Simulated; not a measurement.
# Calculated with an electronic-structure code: FeRuSeO, relaxation

Launch command:

```bash
dft run input.yaml --threads 2 --pin off --max-ram 4096MiB --backend cpu --events-out ev --progress --plain --runs-dir out
```

The input file (plane waves):

```yaml
crystal:
  lattice:
    - [4.035314, 0.068889, 0.022276]
    - [0.068889, 3.978716, -0.032784]
    - [0.050388, -0.074156, 8.875039]
  atoms:
    - { symbol: Fe, position: [0.739226, 0.305566, 0.544588] }
    - { symbol: Ru, position: [0.241238, 0.721634, 0.487268] }
    - { symbol: Se, position: [0.245829, 0.280218, 0.345502] }
    - { symbol: Se, position: [0.781914, 0.766141, 0.64332] }
    - { symbol: Fe, position: [0.291367, 0.746709, 0.022087] }
    - { symbol: Ru, position: [0.767504, 0.303499, 0.008431] }
    - { symbol: O, position: [0.24412, 0.273808, 0.904579] }
    - { symbol: O, position: [0.746937, 0.743822, 0.109754] }
kpoints:
  mp_grid: { grid: [5, 5, 2], shift: [0.0, 0.5, 0.5] }
magnetization:
  spin_polarized: true
scf:
  occupations: { method: fermi_dirac, width: 0.0934 }
  lower_state_search: "off"
hamiltonian:
  pseudopotentials: { kind: paw }
  xc: pbe
  hubbard:
    projectors: all-electron-ortho-atomic
    sites: [{ species: Fe, l: d, u_eff: 1.8 }]
basis:
  ecutwfc: 420
  fft_grid_basis: typed
relax:
  max_steps: 40
  cell: { p_target: 0.0 }
  f_tol: 0.03
output:
  forces: true
  stress: true
  eigenvalues: true
  bader: false
  populations: true
  elf: true
  write_potential: true
  volumetric_format: npy
  dos:
    e_range: [-12, 8]
    de: 0.05
    projected: { site_lists: { Fe: [Fe], O: [O], Ru: [Ru], Se: [Se] } }
checkpoint:
  read: saved_state
```

Origin of the cell: a cell with a point defect, so it need not be a known compound.

The saved state is a converged single point of the same cell. Its moments changed on the way.

Excerpt of the output:

```
SCF iter   1: F=—  HF=-32781.870307 eV  Δρ=1.10e-2  dr2=2.85e-2  dr2_m=8.87e-2  M=1.407 μB ∫|m|=6.774 μB
SCF iter   2: F=—  HF=-32782.167513 eV  Δρ=7.74e-3  dr2=1.29e-2  dr2_m=4.37e-2  M=1.414 μB ∫|m|=6.782 μB
SCF iter   3: F=—  HF=-32782.615645 eV  Δρ=5.11e-3  dr2=1.99e-1  dr2_m=6.50e-3  M=1.419 μB ∫|m|=6.731 μB  recentre
SCF iter   4: F=—  HF=-32782.706686 eV  Δρ=1.95e-3  dr2=1.40e-2  dr2_m=7.20e-4  M=1.404 μB ∫|m|=6.789 μB
SCF iter   5: F=—  HF=-32782.719710 eV  Δρ=4.23e-4  dr2=1.21e-3  dr2_m=3.12e-5  M=1.418 μB ∫|m|=6.771 μB
SCF iter   6: F=—  HF=-32782.720064 eV  Δρ=2.11e-4  dr2=2.43e-4  dr2_m=9.39e-6  M=1.415 μB ∫|m|=6.771 μB
[… 8 lines left out …]
SCF iter  15: F=—  HF=-32782.720375 eV  Δρ=1.97e-5  dr2=1.82e-6  dr2_m=1.45e-7  M=1.412 μB ∫|m|=6.772 μB
SCF iter  16: F=—  HF=-32782.720376 eV  Δρ=3.08e-5  dr2=3.85e-6  dr2_m=2.11e-7  M=1.412 μB ∫|m|=6.772 μB
SCF iter  17: F=—  HF=-32782.720377 eV  Δρ=1.10e-5  dr2=5.86e-7  dr2_m=7.41e-8  M=1.409 μB ∫|m|=6.772 μB
SCF iter  18: F=—  HF=-32782.720378 eV  Δρ=1.08e-5  dr2=3.36e-7  dr2_m=5.57e-8  M=1.407 μB ∫|m|=6.772 μB
SCF iter  19: F=—  HF=-32782.720378 eV  Δρ=1.23e-5  dr2=5.05e-7  dr2_m=5.47e-8  M=1.406 μB ∫|m|=6.772 μB
SCF iter  20: F=-32782.720379 eV  HF=-32782.720379 eV  Δρ=5.60e-6  dr2=5.92e-8  dr2_m=2.67e-8  M=1.403 μB ∫|m|=6.771 μB
relax step   1: F+E_penalty+E_count = -32782.720379 eV  Δ(F+E_penalty+E_count) = +0.000e0 eV  max|allowed force component| = 4.199e0 eV/Å  Δτ_max = 0.0000 Å  P = +0.889 GPa  Ω = 142.435 Å³  ( […]
relax step   2: F+E_penalty+E_count = -32784.842715 eV  Δ(F+E_penalty+E_count) = -2.122e0 eV  max|allowed force component| = 1.562e0 eV/Å  Δτ_max = 0.1982 Å  P = -1.772 GPa  Ω = 136.238 Å³  e […]
relax step   3: F+E_penalty+E_count = -32785.532286 eV  Δ(F+E_penalty+E_count) = -6.896e-1 eV  max|allowed force component| = 5.379e-1 eV/Å  Δτ_max = 0.1933 Å  P = +3.988 GPa  Ω = 129.919 Å³ […]
relax step   4: F+E_penalty+E_count = -32785.701804 eV  Δ(F+E_penalty+E_count) = -1.695e-1 eV  max|allowed force component| = 3.482e-1 eV/Å  Δτ_max = 0.1854 Å  P = +2.158 GPa  Ω = 135.538 Å³ […]
relax step   5: F+E_penalty+E_count = -32785.788152 eV  Δ(F+E_penalty+E_count) = -8.635e-2 eV  max|allowed force component| = 4.062e-1 eV/Å  Δτ_max = 0.1952 Å  P = -1.848 GPa  Ω = 143.402 Å³ […]
relax step   6: F+E_penalty+E_count = -32785.887602 eV  Δ(F+E_penalty+E_count) = -9.945e-2 eV  max|allowed force component| = 3.830e-1 eV/Å  Δτ_max = 0.2000 Å  P = -0.765 GPa  Ω = 142.108 Å³ […]
relax step   7: F+E_penalty+E_count = -32786.042756 eV  Δ(F+E_penalty+E_count) = -1.552e-1 eV  max|allowed force component| = 1.014e0 eV/Å  Δτ_max = 0.1948 Å  P = -1.766 GPa  Ω = 143.690 Å³ […]
relax step   8: F+E_penalty+E_count = -32786.313513 eV  Δ(F+E_penalty+E_count) = -2.708e-1 eV  max|allowed force component| = 1.505e0 eV/Å  Δτ_max = 0.1941 Å  P = -2.444 GPa  Ω = 145.517 Å³ […]
relax step   9: F+E_penalty+E_count = -32786.543363 eV  Δ(F+E_penalty+E_count) = -2.299e-1 eV  max|allowed force component| = 1.218e0 eV/Å  Δτ_max = 0.1526 Å  P = -2.020 GPa  Ω = 145.673 Å³ […]
relax step  10: F+E_penalty+E_count = -32786.620910 eV  Δ(F+E_penalty+E_count) = -7.755e-2 eV  max|allowed force component| = 1.654e0 eV/Å  Δτ_max = 0.1944 Å  P = +0.455 GPa  Ω = 143.512 Å³ […]
relax step  11: F+E_penalty+E_count = -32786.751034 eV  Δ(F+E_penalty+E_count) = -1.301e-1 eV  max|allowed force component| = 4.710e-1 eV/Å  Δτ_max = 0.2000 Å  P = -0.170 GPa  Ω = 142.672 Å³ […]
relax step  12: F+E_penalty+E_count = -32786.823727 eV  Δ(F+E_penalty+E_count) = -7.269e-2 eV  max|allowed force component| = 2.233e-1 eV/Å  Δτ_max = 0.2000 Å  P = -0.068 GPa  Ω = 141.127 Å³ […]
relax step  13: F+E_penalty+E_count = -32786.851808 eV  Δ(F+E_penalty+E_count) = -2.808e-2 eV  max|allowed force component| = 2.551e-1 eV/Å  Δτ_max = 0.1952 Å  P = -0.499 GPa  Ω = 139.597 Å³ […]
relax step  14: F+E_penalty+E_count = -32786.873155 eV  Δ(F+E_penalty+E_count) = -2.135e-2 eV  max|allowed force component| = 2.098e-1 eV/Å  Δτ_max = 0.0928 Å  P = -0.170 GPa  Ω = 140.323 Å³ […]
relax step  15: F+E_penalty+E_count = -32786.890731 eV  Δ(F+E_penalty+E_count) = -1.758e-2 eV  max|allowed force component| = 2.020e-1 eV/Å  Δτ_max = 0.0774 Å  P = +0.075 GPa  Ω = 139.530 Å³ […]
relax step  16: F+E_penalty+E_count = -32786.876796 eV  Δ(F+E_penalty+E_count) = +1.394e-2 eV  max|allowed force component| = 3.780e-1 eV/Å  Δτ_max = 0.1587 Å  P = +0.651 GPa  Ω = 136.506 Å³ […]
relax step  17: F+E_penalty+E_count = -32786.911039 eV  Δ(F+E_penalty+E_count) = -2.031e-2 eV  max|allowed force component| = 1.771e-1 eV/Å  Δτ_max = 0.0504 Å  P = +0.067 GPa  Ω = 138.452 Å³ […]
relax step  18: F+E_penalty+E_count = -32786.915144 eV  Δ(F+E_penalty+E_count) = -4.105e-3 eV  max|allowed force component| = 2.643e-1 eV/Å  Δτ_max = 0.0928 Å  P = -0.185 GPa  Ω = 137.876 Å³ […]
relax step  19: F+E_penalty+E_count = -32786.927470 eV  Δ(F+E_penalty+E_count) = -1.233e-2 eV  max|allowed force component| = 1.446e-1 eV/Å  Δτ_max = 0.1003 Å  P = +0.343 GPa  Ω = 137.830 Å³ […]
relax step  20: F+E_penalty+E_count = -32786.926010 eV  Δ(F+E_penalty+E_count) = +1.460e-3 eV  max|allowed force component| = 1.487e-1 eV/Å  Δτ_max = 0.0474 Å  P = +0.543 GPa  Ω = 137.596 Å³ […]
relax step  21: F+E_penalty+E_count = -32786.932034 eV  Δ(F+E_penalty+E_count) = -4.564e-3 eV  max|allowed force component| = 2.744e-2 eV/Å  Δτ_max = 0.0195 Å  P = -0.227 GPa  Ω = 138.623 Å³ […]
relax step  22: F+E_penalty+E_count = -32786.933182 eV  Δ(F+E_penalty+E_count) = -1.148e-3 eV  max|allowed force component| = 1.808e-2 eV/Å  Δτ_max = 0.0113 Å  P = +0.003 GPa  Ω = 138.343 Å³ […]
relax step  23: F+E_penalty+E_count = -32786.930937 eV  Δ(F+E_penalty+E_count) = +2.245e-3 eV  max|allowed force component| = 1.853e-2 eV/Å  Δτ_max = 0.0000 Å  P = -0.014 GPa  Ω = 138.343 Å³  stress off target by 8.62e-2 GPa […]
relax step  24: F+E_penalty+E_count = -32786.931043 eV  Δ(F+E_penalty+E_count) = -1.060e-4 eV  max|allowed force component| = 9.717e-3 eV/Å  Δτ_max = 0.0048 Å  P = +0.002 GPa  Ω = 138.347 Å³ […]
relax step  25: F+E_penalty+E_count = -32786.931095 eV  Δ(F+E_penalty+E_count) = -5.149e-5 eV  max|allowed force component| = 9.715e-3 eV/Å  Δτ_max = 0.0000 Å  P = +0.003 GPa  Ω = 138.347 Å³  stress off target by 4.30e-2 GPa […]
SCF 25 converged in 14 iterations: F = -32786.931095 eV  dr2 = 3.55e-11
basis re-selected at this cell: Δ(F+E_penalty+E_count) = -5.149e-5 eV, ΔP = +0.000 GPa vs the last step (what re-selecting the basis moved, of the pressure what is left beyond the Pulay corre […]
SCF converged after 14 iterations
Magnetization: 1.5605 μB (54.7802 up, 53.2198 down)
Absolute magnetization: 7.9307 μB (∫|ρ↑−ρ↓|, with the PAW one-centre terms)
Spin contamination: 3.2379 ħ² per cell (⟨S²⟩ above its minimum at these occupations)
Per-site moments (μB) at R_I (Å): [(-2.787162, 1.025283), (-0.179755, 1.015499), (-0.003617, 1.012891), (0.027651, 0.960187), (3.294879, 0.851394), (0.454782, 0.816541), (0.151053, 0.816541), (0.146355, 0.836616)]
Free energy (F): -32786.931095 eV
Harris-Foulkes:  -32786.931095 eV  (|F-HF|=7.28e-12)
Internal energy: -32786.809630 eV  (E = F + TS)
E sigma→0 (E₀):  -32786.870362 eV
Entropy (-TS):   -0.121465 eV (-15.183 meV/atom)
Fermi energy:    11.223106 eV
--- Per-component energies (eV) ---
  E_band       = -1871.675311
  E_kinetic    = 2301.657995
  E_local      = -16283.387055  (includes V_loc(G=0)·N_el)
  E_nonlocal   = 57.887212
  E_hartree    = 6954.623025
  E_xc         = -962.818596
  E_vxc        = -1153.352886  (∫ρ·V_xc dr)
  E_hubbard    = 1.487599  (on-site DFT+U / exact-exchange correction)
  E_vhub       = -8.764164  (the Hubbard potential's part of the band-sum identity)
  E_paw        = -13806.866577  (= ΣΔE_a)
  E_vpaw       = -694.967703  (= ΣTr[D̂ρ^β])
  E_aug_tail   = 0.005012  (compensation charges beyond the density's cutoff)
  E_ewald      = -11049.398246
  E_smearing   = -0.121465  (= −TS)
  Σ components = -32786.931095   (vs F -32786.931095, Δ=0.00e0)
--- Forces (eV/Å), atoms counted from 1 ---
  atom   1  Fe    -0.000114     0.001951     0.002152
  atom   2  Ru    -0.002669    -0.003725     0.006315
  atom   3  Se     0.000278     0.002415    -0.004722
  atom   4  Se     0.001395    -0.002278    -0.007660
  atom   5  Fe    -0.002146     0.005975    -0.002725
  atom   6  Ru    -0.003607     0.001479    -0.009187
  atom   7  O      0.004688    -0.003718     0.006115
  atom   8  O      0.002177    -0.002102     0.009715
  max |Σ_I F_I| component: 3.29e-6 eV/Å
--- Stress (GPa, compression-positive) ---
        0.027142       0.010489       0.004804
        0.010490       0.023197       0.002070
        0.004803       0.002071      -0.042642
  P = ⅓ Tr σ = 0.0026 GPa (0.026 kbar)
Occupation matrices written to <dir>
--- Relaxed structure (23 steps of the walk, 21 accepted, 2 SCFs on fresh bases) ---
  F+E_penalty+E_count = -32786.931095 eV   max|allowed force component| = 9.715e-3 eV/Å   (the final SCF, on the basis selected at the relaxed cell)
  cell:  # Å, volume = 138.3473 Å³
    - [3.876935, 0.000167, 0.000791]
    - [-0.001300, 3.946999, 0.047389]
    - [-0.001589, 0.106660, 9.042254]
  atoms:
    - { symbol: Fe, position: [0.757417, 0.026881, 0.518200] }
    - { symbol: Ru, position: [0.257459, 0.527660, 0.517496] }
    - { symbol: Se, position: [0.257399, 0.036211, 0.344833] }
    - { symbol: Se, position: [0.757347, 0.517920, 0.685411] }
    - { symbol: Fe, position: [0.257221, 1.003539, 0.074008] }
    - { symbol: Ru, position: [0.757119, 0.508892, -0.057116] }
    - { symbol: O, position: [0.257055, 0.514780, 0.987213] }
    - { symbol: O, position: [0.757117, 1.005514, -0.004517] }
--- Löwdin populations: 8 sites ---
  site symbol       q [e]    m [muB]
     0     Fe     15.3249    -2.8591
     1     Ru     16.0103    -0.1895
     2     Se     16.3314    -0.0227
     3     Se     15.9837     0.0360
     4     Fe     14.8578     3.5736
     5     Ru     15.2155     0.5860
     6      O      6.7826     0.1989
     7      O      6.8170     0.2048
  spilling = 0.006267 (of n_electrons = 108.000000)
```

The starting structure.

Space group P1 (No. 1); the run's cell has a = 4.036 Å, b = 3.979 Å, c = 8.875 Å, α = 90.95°, β = 89.37°, γ = 88.03°. Shortest distances: O–Ru 1.96 Å, Fe–O 2.00 Å, Fe–Se 2.03 Å, Ru–Se 2.14 Å, Fe–Ru 2.56 Å, O–O 3.22 Å.

The relaxed structure.

Space group Pm (No. 6); the run's cell has a = 3.877 Å, b = 3.947 Å, c = 9.043 Å, α = 88.64°, β = 90.00°, γ = 90.02°. Shortest distances: O–Ru 1.98 Å, Fe–O 2.06 Å, Ru–Se 2.33 Å, Fe–Se 2.46 Å, O–O 2.74 Å, Fe–Ru 2.76 Å.

```yaml
Free_energy_lowered_by: 526.3 meV/atom
Volume_change: -2.87 %
Final_pressure: 0.00 GPa
Relaxation_steps_listed: 25
Site_moments_at_the_end_small_spheres_which_read_low: Fe1 -2.8, Fe5 +3.3, Ru6 +0.5 μB
Total_moment: 1.56 μB
```

Caveats: the k mesh is coarse if the cell is a metal; the magnetic state was chosen at the start cell and may not be the lowest after relaxing; the program can leave such a cell on a higher state.

It ran for 34 min on 2 threads of AMD EPYC 7R43 64-Core Processor (Zen 3), on a shared host, peak memory 1.7 GiB, from a saved density.
